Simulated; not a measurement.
System: NiF$_{2}$, 6 atoms in the cell.

```
Ni F
1.0
     4.65000    0.00000    0.00000
     0.00000    4.65000    0.00000
     0.00000    0.00000    3.08400
Ni F
2 4
Direct
  0.00000 0.00000 0.00000
  0.50000 0.50000 0.50000
  0.30400 0.30400 0.00000
  0.69600 0.69600 0.00000
  0.80400 0.19600 0.50000
  0.19600 0.80400 0.50000
```

Code and potentials: built-in PAW hard set, 700 eV. Settings: k-mesh 4×4×6 Γ-centred; Fermi–Dirac smearing of 0.05 eV; starting moments Ni1 2, Ni2 -2 μB.

Plain PBE gives:

```yaml
Pressure: 4.07 GPa
Gap_on_the_mesh: 1.39 eV
Net_moment: 0.00 μB
```

| atom | Fx (eV/Å) | Fy (eV/Å) | Fz (eV/Å) | moment (μB) |
| --- | --- | --- | --- | --- |
| Ni1 | 0.000 | 0.000 | 0.000 | 1.60 |
| Ni2 | 0.000 | 0.000 | 0.000 | -1.60 |
| F3 | -0.057 | -0.057 | 0.000 | -0.04 |
| F4 | 0.057 | 0.057 | 0.000 | -0.04 |
| F5 | -0.058 | 0.058 | 0.000 | 0.04 |
| F6 | 0.058 | -0.058 | 0.000 | 0.04 |
Site moments are counted near each atom and needn't add up to the net moment.

What changes under r²SCAN?

The pressure falls by 5.064 GPa to -0.999 GPa; the gap increases by 1.70 eV to 3.09 eV; the net moment is 0.00 μB; the forces move by 26 meV/Å (rms):

| atom | Fx (eV/Å) | Fy (eV/Å) | Fz (eV/Å) | moment (μB) |
| --- | --- | --- | --- | --- |
| Ni1 | 0.000 | 0.000 | 0.000 | 1.71 |
| Ni2 | 0.000 | 0.000 | 0.000 | -1.71 |
| F3 | -0.035 | -0.035 | 0.000 | -0.03 |
| F4 | 0.035 | 0.035 | 0.000 | -0.03 |
| F5 | -0.035 | 0.035 | 0.000 | 0.03 |
| F6 | 0.035 | -0.035 | 0.000 | 0.03 |
Site moments are counted near each atom and needn't add up to the net moment.

The stress includes the program's correction for the finite plane-wave basis.

A gap read on the mesh is an upper bound of this method's gap, since the mesh can miss a band edge. The k-mesh is modest, so these values aren't fully converged in k. One magnetic order was tried; another may lie lower. Potentials made with PBE were used with another functional (at least in: built-in PAW hard set, 700 eV (r²SCAN)). Semilocal functionals give gaps that mostly lie well below measured ones.
